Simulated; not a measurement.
LaBi (zincblende): gap against strain (uniaxial along x, other directions held)

LaBi in the zincblende structure, relaxed with r2SCAN in a PAW code, then strained (uniaxial along x, other directions held; changes of length per length, axes as in the cell below) with the atoms relaxed again within the symmetry that is left. Space group F-43m (No. 216), cubic; conventional cell a = 7.388 Å, 50.41 Å³ an atom. La has 4 Bi at 3.20 Å; Bi has 4 La at 3.20 Å. Note: simulated data, non-magnetic, for a generated structure that need not be the stable one.

```
La Bi
1.0
     0.00000    3.69402    3.69402
     3.69402    0.00000    3.69402
     3.69402    3.69402    0.00000
La Bi
1 1
Direct
  0.00000 0.00000 0.00000
  0.25000 0.25000 0.25000
```

Gaps are the least over each mesh (HSE06 4×4×4 when unstrained) and the special points, which keep their unstrained names.

```tsv
strain (%)	gap, HSE06 (eV)	edges, HSE06
-1.51	1.697	W
0.0	1.738	W
+4.51	1.692	X
+5.83	1.660	X
```

**Question.** Estimate the row for a strain of +2.0 %.

**Answer.**
```tsv
strain (%)	gap, HSE06 (eV)	edges, HSE06
+2.0	1.729	X → (0.208, -1/2, -0.292)
```

Between zero and the nearest strains the slope of the HSE06 gap against strain is +0.027 eV per percent for negative and -0.005 for positive strain; it falls either way, as happens when edge states split or other valleys take over.

Spin-orbit coupling is left out; in compounds of Pb, Bi, Tl or Hg it can lower a gap by up to about 1 eV, split its edges or invert the bands.

Where an edge lies off the special points, it is a point of the mesh or the k point where a search put PBE's edge or least direct gap, reused for the other functionals, whose own edges may lie a little apart.

Coordinates of k points refer to the reciprocal vectors of the primitive cell of the runs.

The meshes of the hybrids are coarse, so their gaps aren't converged to the digits shown.

Time and hardware: 5 timed runs behind this (HSE06 single point; inputs of 2 atoms) took 31 to 62 s of wall time each (median 52 s), on 2 to 4 threads of Arm Neoverse V2 (where recorded). Launch command of the longest: `dft run input.yaml --threads 2 --pin off --max-ram 2211MiB --backend cpu --events-out ev --progress --plain --runs-dir out`. Some hosts were shared with other jobs. The program was a development build.
